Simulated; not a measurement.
# LaPt2Si2: the cost of one run

Computed with an electronic-structure code (DFT HSE06, scalar-relativistic, plane waves, PAW (the target; the first runs use scalar-relativistic PBE), unless a step's input says otherwise).

3 further runs of the same task are left out: 3 that didn't finish.

## 1. The system as given

Symmetry: I4/mmm, No. 139, tetragonal system. Conventional cell: a = 4.115 Å, b = 4.115 Å, c = 10.776 Å, α = 90.00°, β = 90.00°, γ = 90.00°. La (site symmetry 4/mmm) has 8 Si at 3.21 Å and 8 Pt at 3.39 Å as nearest neighbours. Around Pt (site symmetry -4m2) lie 4 Si at 2.45 Å. Around Si (site symmetry 4mm) lie 4 Pt at 2.45 Å and 1 Si at 2.72 Å and 4 La at 3.21 Å.

As a file:

```cif
data_structure
_symmetry_space_group_name_H-M 'P 1'
_symmetry_Int_Tables_number 1
_cell_length_a 6.1232
_cell_length_b 6.1232
_cell_length_c 6.1232
_cell_angle_alpha 140.734
_cell_angle_beta 140.734
_cell_angle_gamma 56.740
_cell_volume 91.22
loop_
_atom_site_label
_atom_site_type_symbol
_atom_site_fract_x
_atom_site_fract_y
_atom_site_fract_z
_atom_site_occupancy
La1 La 0.00000 0.00000 0.00000 1
Pt1 Pt 0.75000 0.25000 0.50000 1
Pt2 Pt 0.25000 0.75000 0.50000 1
Si1 Si 0.37400 0.37400 0.00000 1
Si2 Si 0.62600 0.62600 0.00000 1
```

## 2. Full relaxation (PBE, 6×6×6 mesh)

input.yaml

```yaml
crystal:
  lattice:
    - [-2.0573570188, 2.0573570188, 5.3878310046]
    - [2.0573570188, -2.0573570188, 5.3878310046]
    - [2.0573570188, 2.0573570188, -5.3878310046]
  atoms:
    - { symbol: La, position: [0.0, 0.0, 0.0] }
    - { symbol: Pt, position: [0.75, 0.25, 0.5] }
    - { symbol: Pt, position: [0.25, 0.75, 0.5] }
    - { symbol: Si, position: [0.374, 0.374, 0.0] }
    - { symbol: Si, position: [0.626, 0.626, 0.0] }
basis:
  ecutwfc: 420
  ecutrho_ratio: 4
kpoints:
  mp_grid: { grid: [6, 6, 6] }
hamiltonian:
  xc: pbe
scf:
  occupations: { method: gaussian, width: 0.05 }
output:
  forces: true
  stress: true
  eigenvalues: true
relax:
  f_tol: 0.03
  max_steps: 60
  cell: { stress_tol: 0.3 }
```

Launch:

```console
> dft run input.yaml --threads 4 --pin off --max-ram 8192MiB --backend cpu --events-out ev --progress --plain --runs-dir out
```

Q: Estimate wall time and peak memory on 4 threads of AMD EPYC 7B13 (Zen 3), shared host.

About 8.4 s, with a peak of 0.55 GiB.
